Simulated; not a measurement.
# Electric field gradients in FeBiO3 under strain

The cell is an entry of the Crystallography Open Database (COD), relaxed with PBE at fixed cell and then changed (z compressed by 1 %, ions relaxed).

```yaml
crystal:
  lattice:
    - [2.78986, 1.61073, 4.57779]
    - [-2.78986, 1.61073, 4.57779]
    - [0.00000, -3.22146, 4.57779]
  atoms:
    - { symbol: Fe, position: [0.78419, 0.78419, 0.78419] }
    - { symbol: Fe, position: [0.28419, 0.28419, 0.28419] }
    - { symbol: Bi, position: [0.00503, 0.00503, 0.00503] }
    - { symbol: Bi, position: [0.50503, 0.50503, 0.50503] }
    - { symbol: O, position: [0.05810, 0.47130, 0.60547] }
    - { symbol: O, position: [0.47130, 0.60547, 0.05810] }
    - { symbol: O, position: [0.60547, 0.05810, 0.47130] }
    - { symbol: O, position: [0.10547, 0.97130, 0.55810] }
    - { symbol: O, position: [0.55810, 0.10547, 0.97130] }
    - { symbol: O, position: [0.97130, 0.55810, 0.10547] }
```

Atom numbers follow the list; atoms alike are taken as one site, whose name carries the number of the first.

The numbers come from a DFT calculation (PBE, plane waves and PAW, scalar-relativistic, collinear spin, 420 eV cutoff, Γ-centred 8×8×8 k-points, Fermi–Dirac smearing 0.05 eV). Start moments as typed (μB): 5 on each Fe, none on the rest. The program fits them to the shells of the files, so those used differ somewhat.

Conventions: |V_zz| ≥ |V_yy| ≥ |V_xx|, η = (V_xx − V_yy)/V_zz, C_Q = eQV_zz/h.

²⁰⁹Bi: I = 9/2, Q = -516.0 mb; ¹⁷O: I = 5/2, Q = -25.58 mb. Quadrupole moments are those of Pyykkö's year-2017 table.

Q: Which values are expected at the nuclei?

A: 

```json
{"site": "Fe", "atoms (order as listed)": "1, 2", "first shell": "6 O at 1.98–2.05 Å", "V_zz (10²¹ V/m²)": "-0.57", "η": "0.00", "C_Q (MHz)": "–"}
{"site": "Bi", "atoms (order as listed)": "3, 4", "first shell": "6 O at 2.36–2.48 Å", "V_zz (10²¹ V/m²)": "-12.65", "η": "0.00", "C_Q (MHz)": "158"}
{"site": "O", "atoms (order as listed)": "5, 6, 7, 8, 9, 10", "first shell": "2 Fe at 1.98–2.05 Å, 2 Bi at 2.36–2.48 Å; also 2 Bi at 3.21–3.32 Å", "V_zz (10²¹ V/m²)": "-3.81", "η": "0.98", "C_Q (MHz)": "2.36"}
```

An axis of threefold or higher order runs through Fe and Bi, so V_zz lies along it and η is zero.

Fe has no stable isotope with a ground-state quadrupole moment in the table, so no C_Q is given.

Runs of this kind can end above the lowest electronic state. The run finds no gap above 0.1 eV (a metal, or nearly one), so the gradients can move by 10 % or more with the k-mesh. Spin–orbit coupling is left out, which by the program's warning shifts gradients at and beside heavy atoms such as Bi by some per cent, and by up to a factor of two. Semilocal functionals can leave a metal where correlation in the d or f shell opens a gap in the real compound, and that would change the values at and beside Fe. With these PAW files V_zz is typically within 2 to 3 % of all-electron values, but misses above 10 % occur on Fe. Measured BiFeO3 orders antiferromagnetically, but in this run all moments are parallel, as the start or the cell imposes: fields and spin densities carried over to other atoms belong to this order alone, and gaps, moments and gradients can differ too. Where η is near 1 the sign of V_zz means little.

Time and hardware: the run behind this (10 atoms in its input) took 2.8 min on 4 threads of Intel Xeon Platinum 8488C (Sapphire Rapids), with a peak memory of 1.3 GiB. The command was `dft run input.yaml --threads 4 --pin off --max-ram 8192MiB --backend cpu --events-out ev --progress --plain --runs-dir out`. The host was shared, and the program was a development build.
